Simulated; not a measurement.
## Kick test of a cell of InP

It was reached by relaxing an invented guess, and it needn't be the stable form of this composition.

Computed with an electronic-structure code, DFT PBE, scalar-relativistic, plane waves, PAW. Settings: cutoff 420 eV, Γ-centred mesh 12×12×6 on the computed 4-atom cell, Gaussian smearing of 0.10 eV; no spin polarisation.

The cell below (4 atoms, space group P6_3/mmc (No. 194)) is relaxed within its symmetry.

```
In P
1.0
     3.88394    0.00000    0.00000
    -1.94197    3.36359    0.00000
     0.00000    0.00000    6.61556
In P
2 2
Direct
  0.00000 0.00000 0.00000
  0.00000 0.00000 0.50000
  0.33333 0.66667 0.75000
  0.66667 0.33333 0.25000
```

For the test a repeat of it with 8 atoms (edges 3.88, 6.62, 6.73 Å) was strained at random (σ = 1.5 % a component), the atoms were moved at random (σ = 0.05 Å), and all was relaxed again on a coarse 6×4×4 mesh (in the run’s order of axes) with 0.20 eV smearing, with no symmetry imposed.

Question: Is the structure stable against such a distortion?

Answer: It returns, within 1 meV/atom of the unmoved cell on that mesh and with the same symmetry when read at 0.1 Å (P1 at 0.01 Å, so small strains and shifts remain). So it is stable against the distortions that fit this cell and that this random move excites. Modes that don't fit the cell aren't tested.

Wall-clock times, where recorded: PBE single point (8 atoms), 19 s; PBE cell relaxation (2 runs, 4 to 8 atoms), 50 s to 4.3 min each. They ran on one thread of Arm Neoverse V1. Launch command: `dft run input.yaml --threads 1 --pin off --max-ram 2560MiB --backend cpu --events-out ev --progress --plain --runs-dir out`. This isn't a like-for-like benchmark. The hosts were shared, so the times are rough. The program was a development build.
